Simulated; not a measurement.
The elements of this relaxed trial crystal are hidden behind letters.

```
lattice vectors (Å)
   2.6623    1.5371    8.7531
  -2.6623    1.5371    8.7531
   0.0000   -3.0742    8.7531
fractional positions
X 0.5000 0.5000 0.5000
Z 0.0000 0.0000 0.0000
Q 0.3888 0.3888 0.3888
Q 0.6112 0.6112 0.6112
Q 0.8607 0.8607 0.8607
Q 0.1393 0.1393 0.1393
```

Theory: DFT PBE, scalar-relativistic, plane waves, PAW, and for the lanthanide a 4f-in-core norm-conserving potential. Cutoff 660 eV, Γ-centred 6×6×6 mesh (6-atom cell), Gaussian smearing of 0.02 eV, no spin polarisation.

| Item | Value |
| --- | --- |
| Space group | R-3m (No. 166) |
| Conventional cell | a = 5.325 Å, c = 26.259 Å |
| Volume per atom | 35.82 Å³ |
| Density | 4.45 g/cm³ |
| Energy over the elements | −1.454 eV/atom |
| Gap on the 6×6×6 mesh of the 6-atom cell | 2.88 eV |

Energies are uncorrected and count from the elements' standard states at the same level.

Task: X is a lanthanide, Z is a p-block element of period 5 and Q is a p-block element of period 4. Which elements are they?

Result: X = Pr, Z = In, Q = Br, so the formula is PrInBr4. Density times volume gives a mean mass of 4.45 × 35.82/1.6605 = 96.0 u per atom, and this set has 95.9 u. Pr has 2 Br at 2.92 Å and 6 Br at 3.16 Å; In has 6 Br at 3.40 Å and 2 Br at 3.66 Å; Br on its first site is surrounded by 1 Pr at 2.92 Å, 3 In at 3.40 Å and 3 Br at 3.78 Å; 1 more site not described. Other sets within the hints have nearly the same mass, so mass alone doesn't settle it; this one was computed.

Kohn–Sham gaps at this level usually fall short of measured ones. A structure relaxed within its symmetry needn't be a true minimum. Another cell of the same search, in Cmmm, lies 12 meV/atom lower, so this cell isn't the stable form at this level.

The lanthanide is trivalent by construction, without f bands, f moments or other valences. The reference runs of the other elements, and any phases without the lanthanide, used 420 eV, which shifts energies against them by under 10 meV/atom. The lanthanide's reference is the lowest of its hcp, dhcp and fcc cells.

Cost: 3 of the runs behind this (PBE cell relaxation; inputs of 6 atoms) took 37 s to 3.1 min of wall time each, on one thread of Arm Neoverse V2. Launch command: `dft run input.yaml --threads 1 --pin off --max-ram 2816MiB --backend cpu --events-out ev --progress --plain --runs-dir out`. The hosts were shared, so the times are rough. The program was a development build.
